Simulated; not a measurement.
Method: DFT PBE, scalar-relativistic, plane waves, PAW. Cutoff 420 eV, Γ-centred meshes of about 0.25 Å⁻¹ or finer for metals and 0.3 Å⁻¹ for insulators (2π included), Gaussian smearing. No spin polarisation.

Relaxed structures of TiMo, with energies over the first row. Coordination counts all near atoms (those within 1.25 times the shortest distance at each site; a plus sign parts nearer from farther groups).

```tsv
#	form	sites	V (Å³/atom)	coordination	ΔE (meV/atom)
1	Cmmm	Ti 2c; Mo 2a	16.0	Ti 8+6, Mo 8+6	0
2	P4/nmm	Ti 2c; Mo 2c	16.2	Ti 14, Mo 8+5	5
3	NaTl (B32) type, Fd-3m	Ti 8b; Mo 8a	16.0	Ti 8+6, Mo 8+6	13
4	Cmme	Ti 4g; Mo 4g	16.4	Ti 12, Mo 8+6	60
5	Cmme	Ti 4g, 4g; Mo 4g, 4g	16.4	Ti 14, Mo 8+6	98
```

A further structure, relaxed alike:

```xyz
2
Lattice="3.1650 0.0000 0.0000 0.0000 3.1650 0.0000 0.0000 0.0000 3.1650" Properties=species:S:1:pos:R:3 pbc="T T T"
Ti    0.0000    0.0000    0.0000
Mo    1.5825    1.5825    1.5825
```

Question: Place it among the others.

Answer: It falls between rows 3 and 4, 47 meV/atom above row 1, with space group Pm-3m (No. 221) and 15.9 Å³/atom; it is of the caesium chloride type. Counting all near atoms, this cell and row 1 both have Ti 8+6, Mo 8+6. Ti is surrounded by 8 Mo at 2.74 Å and 6 Ti at 3.17 Å; Mo has 8 Ti at 2.74 Å and 6 Mo at 3.17 Å.

The k mesh leaves some 4 meV/atom of noise in the energy of each metallic cell. Trial moments fell under 0.15 μB along the way in Cmmm, P4/nmm, Fd-3m, Pm-3m and Cmme; another start might hold them. With atoms moved at random, row 1 came back. Row 2, row 3, row 4, row 5 and the further cell had no clear such test and can be saddle points.

Wall-clock times, where recorded: PBE single point (6 runs, 2 to 8 atoms), 3.8 to 38 s each on one thread; PBE cell relaxation (6 runs, 2 to 8 atoms), 18 s to 5.1 min each on one thread; PBE phonon run, 33 min on 3 threads. They ran on Arm Neoverse V1. Launch command of the longest: `dft run input.yaml --threads 3 --pin off --max-ram 7680MiB --backend cpu --events-out ev --progress --plain --runs-dir out`. This isn't a like-for-like benchmark. The hosts were shared with other jobs. The program was a development build.
